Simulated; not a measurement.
Cu Kα1 powder pattern (kinematic, no thermal factors).
| 2θ (°) | relative intensity |
| --- | --- |
| 16.91 | 4 |
| 25.48 | 2 |
| 34.19 | 21 |
| 37.52 | 80 |
| 38.52 | 3 |
| 41.42 | 3 |
| 45.90 | 2 |
| 51.66 | 100 |
| 67.70 | 23 |
| 72.02 | 6 |
| 78.08 | 12 |
| 80.06 | 7 |
| 84.16 | 13 |

The pattern is computed from a structure relaxed with the program, DFT PBE, scalar-relativistic, plane waves, PAW. No spin polarisation. Its elements are Al, N, V.

Task: Give the structure.

Result: AlV3N4.
Space group P-6m2 (No. 187). a = 2.766 Å, b = 2.766 Å, c = 10.481 Å, α = 90.00°, β = 90.00°, γ = 120.00°
| atom | site | symmetry | x | y | z |
| --- | --- | --- | --- | --- | --- |
| Al | 1f | -6m2 | 0.6667 | 0.3333 | 0.5000 |
| V | 1e | -6m2 | 0.6667 | 0.3333 | 0.0000 |
| V | 2i | 3m. | 0.6667 | 0.3333 | 0.2512 |
| N | 2h | 3m. | 0.3333 | 0.6667 | 0.1258 |
| N | 2h | 3m. | 0.3333 | 0.6667 | 0.3775 |

A pattern alone doesn't exclude other cells with like lines; this is the one computed.

It was reached by relaxing an invented guess, and it needn't be the stable form of this composition.

Wall times with 8 atoms in the input, where recorded: PBE cell relaxation, 4.2 min; PBE single point, 5 min. They ran on one thread of Intel Xeon at 2.5 GHz (Skylake/Cascade Lake). Each time covers all that its run computed. The hosts were shared, so the times are rough. The program was a development build.
